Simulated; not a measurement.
An input (plane waves, PAW) for EuTe₂ in the fluorite structure that has something wrong with it:

```yaml
crystal:
  lattice:
    - [0.0, 3.7808890461, 3.7808890461]
    - [3.7808890461, 0.0, 3.7808890461]
    - [7.5617780922, 7.5617780922, 0.0]
  atoms:
    - { symbol: Eu, position: [0.0, 0.0, 0.0], spin: 6.0 }
    - { symbol: Te, position: [0.25, 0.25, 0.125] }
    - { symbol: Te, position: [0.75, 0.75, 0.375] }
    - { symbol: Eu, position: [0.0, 0.0, 0.5], spin: -6.0 }
    - { symbol: Te, position: [0.25, 0.25, 0.625] }
    - { symbol: Te, position: [0.75, 0.75, 0.875] }
basis:
  ecutwfc: "30 meV"
  ecutrho_ratio: 4
kpoints:
  mp_grid: { grid: [8, 8, 4] }
hamiltonian:
  xc: pbe
scf:
  occupations: { method: gaussian, width: 0.05 }
  max_iter: 100
output:
  forces: true
  stress: true
magnetization:
  spin_polarized: true
```

Launched as:
```sh
dft run input.yaml --threads 2 --pin off --max-ram 2662MiB --backend cpu --events-out ev --progress --plain --runs-dir out
```

Task: What is wrong with it?

Result: A cutoff in the wrong unit. Against the sound input: basis.ecutwfc: 420 → "30 meV" (the cap on iterations is only a precaution).

What the program printed:

```
Error: inconsistent input (basis.ecutwfc, kpoints): the smallest per-k basis holds n_pw = 0 plane waves (k-point 1, counted from 0 among those solved) but the deck needs at least 50 band(s) per channel, and no run solves more bands than the smallest per-k basis has plane waves; raise basis.ecutwfc until the smallest per-k basis, which caps the automatic band count, holds at least 50 plane waves
```

The input was refused before any iteration. Run time: 0.05 s on 2 threads of Intel(R) Xeon(R) 6975P-C (Granite Rapids), on a shared host, peak memory 0.098 GiB. The run before the change (PBE, 420 eV, 8×8×4 mesh) gave:

```tsv
run	P (GPa)	gap on the mesh (eV)	cell moment (μB)	largest force component (eV/Å)
sound	0.0	metal	0.00	0.005
```

The two runs also differ in their start: the sound one had the moments 7.31, 0.00, 0.00, -7.31, 0.00, 0.00 μB typed, and went on from the state of an earlier run.

This is a trial structure made by placing the elements on a prototype's sites, so it needn't be the stable form.

Of that run: Without a U the 4f levels of Eu lie too near the Fermi level, so their share of the states there, and what hangs on it, is overstated. The run wasn't fully tested for a lower electronic state. A displaced or strained copy of the relaxed cell lay 0.7 meV/atom lower, so on this mesh the structure isn't a minimum; in a metal a finer mesh can change so small a difference.
